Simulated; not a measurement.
InGaAs2 as one 4-atom ordering (P-4m2) on the zincblende lattice at its r2SCAN geometry. The base run uses HSE06 on a modest mesh; each further run changes one setting, sensibly or not. Doubtful ones may also carry a cap on iterations. All numbers are computed, and spin polarisation is off unless an edit sets a moment.

Base input:
```yaml
crystal:
  lattice:
    - [4.1559802593, 0.0, 0.0]
    - [0.0, 4.1559802593, 0.0]
    - [0.0, 0.0, 5.9135166472]
  atoms:
    - { symbol: Ga, position: [0.0, 0.0, 0.0] }
    - { symbol: As, position: [0.0, 0.5, 0.2300713556] }
    - { symbol: In, position: [0.5, 0.5, 0.5] }
    - { symbol: As, position: [0.5, 0.0, 0.7699286444] }
kpoints:
  mp_grid: { grid: [4, 4, 2] }
hamiltonian:
  xc: hse06
scf:
  occupations: { method: fermi_dirac, width: 0.02 }
  n_extra_bands: 5
output:
  forces: true
  stress: true
  eigenvalues: true
```

Base results:
```
Basis set: ecut = 420 eV, 1955 PW (Γ)
Symmetry: 8 space group operations
Space group: P-4m2 (ITA 115)
k-points: 12 of 32
Exchange kernel: α = 0.2500, screened, ω = 0.2079 Å⁻¹, Wigner–Seitz truncation, v(0) = 1015.8486 eV·Å³, q-mesh 4×4×2
hybrid SCF converged: 2 outer / 11 inner (+9 warm-up)
Free energy (F): -19101.075760 eV
Fermi energy:    7.774453 eV
--- Forces (eV/Å), atoms counted from 1 ---
  atom   1  Ga      0.00000      0.00000      0.00000
  atom   2  As      0.00000      0.00000      0.02671
  atom   3  In      0.00000      0.00000      0.00000
  atom   4  As      0.00000      0.00000    -0.02671
--- Stress (GPa, compression-positive) ---
        0.437131       0.000000       0.000000
        0.000000       0.437131       0.000000
        0.000000       0.000000      -0.325881
  P = ⅓ Tr σ = 0.1828 GPa (1.828 kbar)
```
The gap over this mesh is 0.663 eV.

Run as `dft run input.yaml --threads 4 --pin off --max-ram 3686MiB --backend cpu --events-out ev --progress --plain --runs-dir out`. It took 24 s on 4 threads of Arm Neoverse V1 (shared host), load about 0.8 per core; peak host memory 1.4 GiB.

Q: These lines are set or replaced. What follows?
```yaml
scf:
  occupations: { method: fermi_dirac, width: 0.2 }
```

A: The free energy moves by -2.2 meV an atom, the mean stress by +0.2 GPa and the gap on the mesh by -0.031 eV (to 0.632). The term −TS is -6.8 meV an atom. The width begins to be felt.
```
hybrid SCF converged: 2 outer / 14 inner (+9 warm-up)
Free energy (F): -19101.084731 eV
Internal energy: -19101.057664 eV  (E = F + TS)
E sigma→0 (E₀):  -19101.071197 eV
Entropy (-TS):   -0.027067 eV (-6.767 meV/atom)
Fermi energy:    7.905379 eV
--- Forces (eV/Å), atoms counted from 1 ---
  atom   1  Ga      0.00000      0.00000      0.00000
  atom   2  As      0.00000      0.00000      0.02260
  atom   3  In      0.00000      0.00000      0.00000
  atom   4  As      0.00000      0.00000    -0.02260
--- Stress (GPa, compression-positive) ---
        0.631295       0.000000       0.000000
        0.000000       0.631295       0.000000
        0.000000       0.000000      -0.076124
  P = ⅓ Tr σ = 0.3955 GPa (3.955 kbar)
--- Band table (eV; the first three rows and the last of 12) ---
  k-point 0: bands = […, 0.6283, 4.6901, 4.6901, 7.2941, 7.4416, 7.4416, 8.0736, 9.5865, 9.9646, 12.0038, …]
  k-point 1: bands = […, 3.2550, 3.3165, 5.3979, 5.3979, 6.1237, 6.1237, 10.0318, 10.1095, 10.9932, 11.5618, …]
  k-point 2: bands = […, 0.8033, 3.5455, 4.3796, 5.1036, 6.1522, 7.1729, 9.7020, 10.4722, 12.0762, 12.4756, …]
  k-point 11: bands = […, 0.2293, 1.4576, 3.9030, 4.0322, 4.1491, 4.1491, 12.5806, 12.5806, 12.6124, 12.6737, …]
```

Q: What happens with this change?
```yaml
hamiltonian:
  xc: { exchange: pbe, correlation: pbe, exx: { coeff: 0.15, omega: 0.1 } }
```

A: That is 15 % exact exchange, screened with ω = 0.1 1/Å, against HSE06's 25 % screened at 0.208 1/Å. The mean stress moves by +0.7 GPa and the gap on the mesh by -0.188 eV (to 0.476). Totals of different functionals aren't comparable. The program warns that on this mesh the truncation of the exchange isn't bounded, so part of the change can be an error of the mesh.
Lines that differ from the base's log, and the results:
```
Exchange kernel: α = 0.1500, screened, ω = 0.1000 Å⁻¹, Wigner–Seitz truncation, v(0) = 2978.1580 eV·Å³, q-mesh 4×4×2
hybrid SCF converged: 2 outer / 15 inner (+9 warm-up)
Free energy (F): -19098.266193 eV
Fermi energy:    7.762938 eV
--- Forces (eV/Å), atoms counted from 1 ---
  atom   1  Ga      0.00000      0.00000      0.00000
  atom   2  As      0.00000      0.00000      0.00732
  atom   3  In      0.00000      0.00000      0.00000
  atom   4  As      0.00000      0.00000    -0.00732
--- Stress (GPa, compression-positive) ---
        1.098654       0.000000       0.000000
        0.000000       1.098654       0.000000
        0.000000       0.000000       0.316551
  P = ⅓ Tr σ = 0.8380 GPa (8.380 kbar)
```

No spin-orbit coupling is included; it can move band edges with weight on the heavy atoms by tenths of an eV.

The stress of a hybrid is loosely converged in these runs.

The meshes of the hybrids are coarse, so their gaps aren't converged to the digits shown.
